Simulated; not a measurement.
Method: DFT PBE, scalar-relativistic, plane waves, PAW. All cells share a 420 eV cutoff and Γ-centred k meshes spaced at most about 0.3 Å⁻¹ (about 0.25 or finer for metals, 2π included). No spin polarisation.

Temperature and zero-point effects are left out.

Two relaxed structures of GaSi2S2:

A. Space group P6_3/mmc (No. 194), hexagonal, a = 3.313 Å, c = 20.471 Å. Ga is surrounded by 6 Si at 2.71 Å; Si has 3 S at 2.31 Å and 3 Ga at 2.71 Å; S is surrounded by 3 Si at 2.31 Å.

B. Space group P-3m1 (No. 164), trigonal, a = 3.600 Å, c = 22.940 Å. Around Ga lie 3 S at 2.35 Å and 1 Si at 2.41 Å; Si on its first site is surrounded by 3 Si at 2.27 Å and 1 Ga at 2.41 Å; Si on its second site has 3 S at 2.43 Å; S on its first site has 3 Ga at 2.35 Å; S on its second site is surrounded by 3 Si at 2.43 Å.

Problem. Which would you expect to be lower, and how large is the difference?

Solution. B is lower, by 69 meV/atom. A has space group P6_3/mmc (No. 194), 19.5 Å³/atom and no gap on its mesh; B has space group P-3m1 (No. 164), 25.7 Å³/atom and a gap of 0.66 eV. The shortest distance is 2.31 Å (Si–S) in A and 2.27 Å (Si–Si) in B. B holds Si–Si nets (shortest 2.27 Å); in A the shortest Si–Si distance is 3.31 Å. Both come from invented guesses. The lowest form computed isn't among them: it has space group P-3m1 (No. 164), 20.9 Å³/atom and lies 26 meV/atom below the best shown.

No dispersion correction is applied, so the spacing and binding between layers, chains or molecules are poorly described (P6_3/mmc, P-3m1), and this can change margins and order among such cells. Kohn–Sham gaps at this level usually fall short of measured ones. Cells relaxed within their symmetry can be saddle points. Some structure types and database cells were kept out of the candidates from the start, so a known form may be missing.
